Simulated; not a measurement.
Level of theory: DFT PBE, scalar-relativistic, plane waves, PAW. Settings: cutoff 420 eV, Γ-centred meshes spaced at most about 0.3 Å⁻¹, and about 0.25 Å⁻¹ or finer for metals (2π included), Gaussian smearing. No spin polarisation.

These are static total energies at zero pressure.

**Question.** Order these relaxed structures of Ta2Sn3 by energy, lowest first, with the energy over the lowest of them.
A.

Space group P-3m1 (No. 164). a = 4.895 Å, b = 4.895 Å, c = 5.733 Å, α = 90.00°, β = 90.00°, γ = 120.00°
| atom | site | symmetry | x | y | z |
| --- | --- | --- | --- | --- | --- |
| Ta | 2d | 3m. | 0.6667 | 0.3333 | 0.9056 |
| Sn | 1a | -3m. | 0.0000 | 0.0000 | 0.0000 |
| Sn | 2d | 3m. | 0.6667 | 0.3333 | 0.3928 |

B.

Space group P4/mbm (No. 127). a = 7.435 Å, b = 7.435 Å, c = 3.956 Å, α = 90.00°, β = 90.00°, γ = 90.00°
```tsv
atom	site	symmetry	x	y	z
Ta	4g	m.2m	0.3603	0.8603	0.0000
Sn	4h	m.2m	0.8449	0.3449	0.5000
Sn	2a	4/m..	0.0000	0.0000	0.0000
```

**Answer.** A (0 meV/atom), B (66 meV/atom). Counting all near atoms (those within 1.25 times the shortest distance at each site; a plus sign parts nearer from farther groups; a slash parts the counts of unlike sites): A has Ta 11, Sn 6/8; B has Ta 9, Sn 6+5/4+8. Both come from invented guesses. Even the lowest of the cells shown lies +0.14 eV/atom against the elements.

Spin–orbit coupling, which can matter for Ta, is left out. Cells relaxed within their symmetry can be saddle points. Some types were kept out of the candidates beforehand, so the set may lack a known form.
